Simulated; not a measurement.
## Lattice dynamics at Γ of LiLaO2 (ordering on rocksalt)

Perturbation theory with PBEsol in a PAW code on the PBEsol cell, ground state and force constants on a 6×6×6 mesh. These are computed values for a spin-unpolarised cell that may be hypothetical; none is a measurement.

It is tetragonal, P4/mmm (No. 123); conventional cell a = 3.529 Å, c = 4.566 Å, 14.22 Å³ an atom. Li is surrounded by 6 O at 2.28–2.50 Å; O is surrounded by 2 Li at 2.28 Å and 4 La at 2.50 Å; La is surrounded by 6 O at 2.28–2.50 Å; O is surrounded by 2 La at 2.28 Å and 4 Li at 2.50 Å.

```
Li O La
1.0
     3.52917    0.00000    0.00000
     0.00000    3.52917    0.00000
     0.00000    0.00000    4.56616
Li O La
1 2 1
Direct
  0.00000 0.00000 0.00000
  0.00000 0.00000 0.50000
  0.50000 0.50000 0.00000
  0.50000 0.50000 0.50000
```

Optical modes without the longitudinal term (negative means imaginary):
```json
{"ω (cm⁻¹)": "-230", "degeneracy": "2", "IR intensity, summed over the level ((D/Å)²/amu)": "15.37"}
{"ω (cm⁻¹)": "-7", "degeneracy": "1", "IR intensity, summed over the level ((D/Å)²/amu)": "8.88"}
{"ω (cm⁻¹)": "163", "degeneracy": "2", "IR intensity, summed over the level ((D/Å)²/amu)": "7.22"}
{"ω (cm⁻¹)": "286", "degeneracy": "2", "IR intensity, summed over the level ((D/Å)²/amu)": "27.37"}
{"ω (cm⁻¹)": "299", "degeneracy": "1", "IR intensity, summed over the level ((D/Å)²/amu)": "9.69"}
{"ω (cm⁻¹)": "433", "degeneracy": "1", "IR intensity, summed over the level ((D/Å)²/amu)": "23.94"}
```

2 optical levels at Γ are imaginary (230i, 7i cm⁻¹, printed negative): the cell isn't a minimum and would distort. Of the real levels 4 are infrared active, the strongest at 286 cm⁻¹.

The electronic dielectric tensor ε∞ is 4.10 along x and y, 4.66 along z. Born charges, averaged over directions: Li +1.08, O -2.67 to -2.61, La +4.20 e.

For comparison, on the r2SCAN cell the mean ε∞ is 3.92 with r2SCAN (ground state on 6×6×4; least gap 1.76 eV), 4.22 with PBE (ground state on 6×6×4; least gap 1.41 eV).

Spin-orbit coupling is left out.

Timing: 8 timed runs behind this took 3.4 to 52 s of wall time each (median 19 s), on 2 threads (processor not recorded). Of these: PBE band structure (4 atoms), 3.4 s; r2SCAN single point (4 atoms), 5.6 s; PBEsol relaxation (4 atoms), 8.6 s; r2SCAN relaxation (4 atoms), 17 s; PBE relaxation (4 atoms), 21 s; PBEsol phonon run, 49 s. Launch command: `dft run input.yaml --threads 2 --pin off --max-ram 2211MiB --backend cpu --events-out ev --progress --plain --runs-dir out`. This isn't a like-for-like benchmark. The program was a development build.
